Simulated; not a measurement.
## Relaxation: CuMoS₂

Launch command:

```bash
dft run input.yaml --threads 2 --pin off --max-ram 2560MiB --backend cpu --events-out ev --progress --plain --runs-dir out
```

Input:

```yaml
crystal:
  lattice:
    - [3.5577816, 0.0, 0.0]
    - [-1.7788908, 3.08113183, 0.0]
    - [0.0, -2.0540842, 6.36943319]
  atoms:
    - { symbol: Cu, position: [0.1481, 0.2962, 0.4443], spin: 1, spin_axis: [0.0, -0.30693, 0.95173] }
    - { symbol: Mo, position: [0.0, 0.0, 0.0], spin: 2, spin_axis: [0.0, -0.30693, 0.95173] }
    - { symbol: S, position: [0.2657, 0.5314, 0.7971] }
    - { symbol: S, position: [0.7425, 0.485, 0.2275] }
  symmetry: { tolerance: 0.0003 }
kpoints:
  mp_grid: { grid: [6, 6, 6], shift: [0, 0, 0] }
magnetization:
  noncollinear: true
  spin_orbit: false
scf:
  occupations: { method: fermi_dirac }
  lower_state_search: "off"
hamiltonian:
  pseudopotentials: { kind: paw }
  xc: lda
basis:
  ecutwfc: 420
  fft_grid_basis: typed
relax:
  max_steps: 80
  cell: { p_target: 0.0 }
output:
  forces: true
  stress: true
  eigenvalues: true
  bader: true
  populations: true
  elf: true
  write_potential: true
  volumetric_format: npy
  dos:
    e_range: [-12, 8]
    de: 0.05
    projected: { site_lists: { Cu: [Cu], Mo: [Mo], S: [S] } }
    method: { smearing: { sigma: 0.1, scheme: gaussian } }
checkpoint:
  read: saved_state
```

Origin of the cell: a known structure type with other elements, at an estimated volume, so it need not be a known compound.

The smearing width isn't typed, so it takes its default of 0.1 eV.

The saved state is a converged single point of the same cell.

Steps («new basis» is an SCF on plane waves selected anew at the same cell):

```csv
step,ΔF (meV/atom),max force component (eV/Å),P (GPa),volume (Å³),SCF iterations,step was
1,0.0,1.276,-11.31,69.82,16,accepted
2,-131.3,0.967,-5.38,63.63,11,accepted
3,-169.3,0.663,3.39,57.96,11,accepted
4,-176.6,0.313,-0.23,59.33,9,accepted
5,-178.0,0.043,-0.01,59.21,8,accepted
6,-178.1,0.024,-0.12,59.22,7,accepted
7,-178.1,0.003,0.01,59.19,7,accepted
8,-177.7,0.004,0.01,59.19,9,new basis
```

Before:

Space group R3m (No. 160); the run's cell has a = 3.558 Å, b = 3.558 Å, c = 6.692 Å, α = 105.41°, β = 90.00°, γ = 120.00°. Shortest distances: Cu–S 2.25 Å, Mo–S 2.43 Å, Cu–Mo 2.83 Å, S–S 3.43 Å, Cu–Cu 3.56 Å, Mo–Mo 3.56 Å.

The relaxed structure.

Space group R3m (No. 160); the run's cell has a = 3.217 Å, b = 3.217 Å, c = 6.861 Å, α = 103.56°, β = 90.00°, γ = 120.00°. Shortest distances: Cu–S 2.15 Å, Mo–S 2.39 Å, Cu–Mo 2.95 Å, Cu–Cu 3.22 Å, Mo–Mo 3.22 Å, S–S 3.22 Å.

```yaml
crystal:
  lattice:
    - [3.21685, 0.00000, 0.00000]
    - [-1.60842, 2.78587, 0.00000]
    - [0.00000, -1.85725, 6.60474]
  atoms:
    - { symbol: Cu, position: [0.14897, 0.29795, 0.44692] }
    - { symbol: Mo, position: [0.00012, 0.00025, 0.00037] }
    - { symbol: S, position: [0.25749, 0.51498, 0.77247] }
    - { symbol: S, position: [0.74972, 0.49943, 0.24915] }
```

- Free energy lowered by: 177.7 meV/atom
- Volume change: -15.23 %
- Final pressure: 0.01 GPa
- Relaxation steps listed: 8

Caveats: a starting moment was lost; no moments, though an odd count or open d shells may carry them; the k mesh is coarse if the cell is a metal; the relaxation held the start's symmetry, so the end may be a saddle point.

It ran for 520 s of wall time on 2 CPU thread(s) of a shared host, from a saved density.
